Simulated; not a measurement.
Wanted: the native input for a run.

- Task: band structure
- Functional: r2SCAN
- Potentials or basis: built-in PAW
- Cutoff: 500 eV (not typed: the program's choice for these potentials)
- k mesh: 10 × 10 × 6
- Occupations: fermi-dirac, width 0.05 eV
- Spin: no spin polarisation
- Hubbard terms: Cu d U = 4.5 eV
- Path: [["G", "M", "K", "G", "A", "L", "H", "A"], ["L", "M"], ["K", "H"]]
- Points for each segment of the path: 14
- Hubbard projectors: ortho-atomic (the default)
- Double counting: fll (the default)

The system is CuO.

```
CELL_PARAMETERS angstrom
3.17953 0.00000 0.00000
-1.58977 2.75356 0.00000
0.00000 0.00000 4.43149
ATOMIC_POSITIONS crystal
Cu 0.00000 0.00000 0.00000
Cu 0.00000 0.00000 0.50000
O 0.33333 0.66667 0.25000
O 0.66667 0.33333 0.75000
```

Measurements of this composition are mostly on another form, of space group No. 15.

One way to write it, as run:

input.yaml

```yaml
crystal:
  lattice:
    - [3.1795331, 0.0, 0.0]
    - [-1.58976655, 2.75355644, 0.0]
    - [0.0, 0.0, 4.43149073]
  atoms:
    - { symbol: Cu, position: [0.0, 0.0, 0.0] }
    - { symbol: Cu, position: [0.0, 0.0, 0.5] }
    - { symbol: O, position: [0.3333333333, 0.6666666667, 0.25] }
    - { symbol: O, position: [0.6666666667, 0.3333333333, 0.75] }
hamiltonian:
  xc: r2scan
  pseudopotentials: { kind: paw }
  hubbard: { sites: [{ species: Cu, l: d, u_eff: 4.5 }] }
kpoints:
  mp_grid: { grid: [10, 10, 6] }
  band_path:
    path:
      - [[0.0, 0.0, 0.0], [0.5, 0.0, 0.0], [0.3333333333, 0.3333333333, 0.0], [0.0, 0.0, 0.0], [0.0, 0.0, 0.5], [0.5, 0.0, 0.5], [0.3333333333, 0.3333333333, 0.5], [0.0, 0.0, 0.5]]
      - [[0.5, 0.0, 0.5], [0.5, 0.0, 0.0]]
      - [[0.3333333333, 0.3333333333, 0.0], [0.3333333333, 0.3333333333, 0.5]]
    npoints: 14
scf:
  occupations: { method: fermi_dirac, width: 0.05 }
  n_extra_bands: 10
output:
  forces: true
  stress: true
  eigenvalues: true
  fatbands: false
```

Potentials or basis: built-in PAW.

Run with:

```bash
$ dft run input.yaml --threads 2 --pin off --max-ram 5632MiB --backend cpu --events-out ev --progress --plain --runs-dir out
```

Results of the run:

- Pressure: 0.4 GPa
- Band gap on the k mesh: none (metal or under the smearing width)

Caveat: the run has no spin polarisation; U without spin polarisation on a metal has little footing; the PAW data sets come from PBE, with cores solved anew for the run's functional, which leaves a small shift of forces and pressure.

It took 18 s on 2 threads of Intel(R) Xeon(R) Platinum 8259CL CPU @ 2.50GHz (Skylake/Cascade Lake), on a shared host, peak memory 0.54 GiB.
